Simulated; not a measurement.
Level of theory: DFT PBE, scalar-relativistic, plane waves, PAW. Settings: cutoff 420 eV, Γ-centred meshes spaced at most about 0.3 Å⁻¹, and about 0.25 Å⁻¹ or finer for metals (2π included), Gaussian smearing. No spin polarisation.

All energies are static (0 K, no zero-point motion).

Problem. Which of these relaxed structures of BeB is the lowest in energy?
1.

```cif
data_structure
_symmetry_space_group_name_H-M 'P6/mmm'
_symmetry_Int_Tables_number 191
_cell_length_a 1.9614
_cell_length_b 1.9614
_cell_length_c 5.0695
_cell_angle_alpha 90.000
_cell_angle_beta 90.000
_cell_angle_gamma 120.000
_cell_volume 16.89
loop_
_atom_site_label
_atom_site_type_symbol
_atom_site_symmetry_multiplicity
_atom_site_Wyckoff_symbol
_atom_site_fract_x
_atom_site_fract_y
_atom_site_fract_z
_atom_site_occupancy
Be1 Be 1 b 0.00000 0.00000 0.50000 1
B1 B 1 a 0.00000 0.00000 0.00000 1
```

2.

```cif
data_structure
_symmetry_space_group_name_H-M 'P-6m2'
_symmetry_Int_Tables_number 187
_cell_length_a 3.1184
_cell_length_b 3.1184
_cell_length_c 1.8278
_cell_angle_alpha 90.000
_cell_angle_beta 90.000
_cell_angle_gamma 120.000
_cell_volume 15.39
loop_
_atom_site_label
_atom_site_type_symbol
_atom_site_symmetry_multiplicity
_atom_site_Wyckoff_symbol
_atom_site_fract_x
_atom_site_fract_y
_atom_site_fract_z
_atom_site_occupancy
Be1 Be 1 b 0.00000 0.00000 0.50000 1
B1 B 1 c 0.33333 0.66667 0.00000 1
```

Solution. 2. The other, cell 1, lies 0.89 eV/atom higher. Forms: cell 2 P-6m2; cell 1 P6/mmm. Counting B atoms around Be (those within 1.25 times the shortest such distance or 1.15 times the sum of covalent radii; the shortest distance is added where it is long for a bond): cell 2 has Be 6; cell 1 has Be 2 from 2.5 Å. Cell 2 holds B–B chains (shortest 1.83 Å); cell 1 holds B–B nets (shortest 1.96 Å). Origin: cell 1, invented; cell 2, invented, then shaken at random and relaxed again. Even the lowest of the cells shown lies +0.17 eV/atom against the elements.

Weakly bound directions are ill-defined at this level, which has no dispersion term (P6/mmm), and this can change margins and order among such cells. Cells relaxed within their symmetry can be saddle points. Some candidate types were left out of the draw beforehand, so a known form may be missing.
